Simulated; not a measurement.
The calculation used DFT PBE, scalar-relativistic, plane waves, PAW. Settings: cutoff 420 eV, Γ-centred meshes spaced at most about 0.3 Å⁻¹, and about 0.25 Å⁻¹ or finer for metals (2π included), Gaussian smearing. No spin polarisation in the final relaxations.

Temperature and zero-point effects are left out. All come from trial cells, and lower structures may exist.

Task: Which of these relaxed structures of LaSiO is the lowest in energy?
A.

```
CELL_PARAMETERS angstrom
3.88685 0.00000 0.00000
0.00000 3.88685 0.00000
0.00000 0.00000 8.24970
ATOMIC_POSITIONS crystal
La 0.00000 0.50000 0.84251
La 0.50000 0.00000 0.15749
Si 0.50000 0.00000 0.55133
Si 0.00000 0.50000 0.44867
O 0.00000 0.00000 0.00000
O 0.50000 0.50000 0.00000
```

B.

```
CELL_PARAMETERS angstrom
3.49816 0.00000 0.00000
0.00000 3.84193 0.00000
0.00000 0.00000 4.05241
ATOMIC_POSITIONS crystal
La 0.00000 0.00000 0.00000
Si 0.50000 0.50000 0.50000
O 0.50000 0.50000 0.00000
```

C.

```
CELL_PARAMETERS angstrom
5.01588 0.00000 0.00000
0.00000 5.01588 0.00000
0.00000 0.00000 4.48927
ATOMIC_POSITIONS crystal
La 0.00000 0.00000 0.00000
La 0.50000 0.50000 0.00000
Si 0.50000 0.00000 0.51857
Si 0.00000 0.50000 0.48143
O 0.50000 0.00000 0.13069
O 0.00000 0.50000 0.86931
```

D.

```
CELL_PARAMETERS angstrom
3.85179 0.00000 0.00000
-1.92590 3.33575 0.00000
0.00000 0.00000 4.26584
ATOMIC_POSITIONS crystal
La 0.00000 0.00000 0.97140
Si 0.66667 0.33333 0.48970
O 0.33333 0.66667 0.53891
```

Result: A. It has space group P4/nmm (No. 129); the next, C, with space group P4/nmm (No. 129), lies 246 meV/atom higher. The shortest distance is 2.34 Å (La–O) in the lowest and 1.74 Å (Si–O) in the next.

In Pmmm, P3m1 an odd number of electrons in the primitive cell allows no gap without spin; a larger cell or a magnetic state could open one. A magnetic state wasn't ruled out in cells without spin, among them Pmmm, P3m1. Cells relaxed within their symmetry can be saddle points. Some types were kept out of the candidates beforehand, so the set may lack a known form.

Timing: 4 of the runs behind this (PBE cell relaxation; inputs of 3 to 6 atoms) needed 3.5 to 6.4 min of wall time each, on one thread of Intel Xeon at 2.5 GHz (Skylake/Cascade Lake). Launch command: `dft run input.yaml --threads 1 --pin off --max-ram 2560MiB --backend cpu --events-out ev --progress --plain --runs-dir out`. The hosts were shared, and the program was a development build.
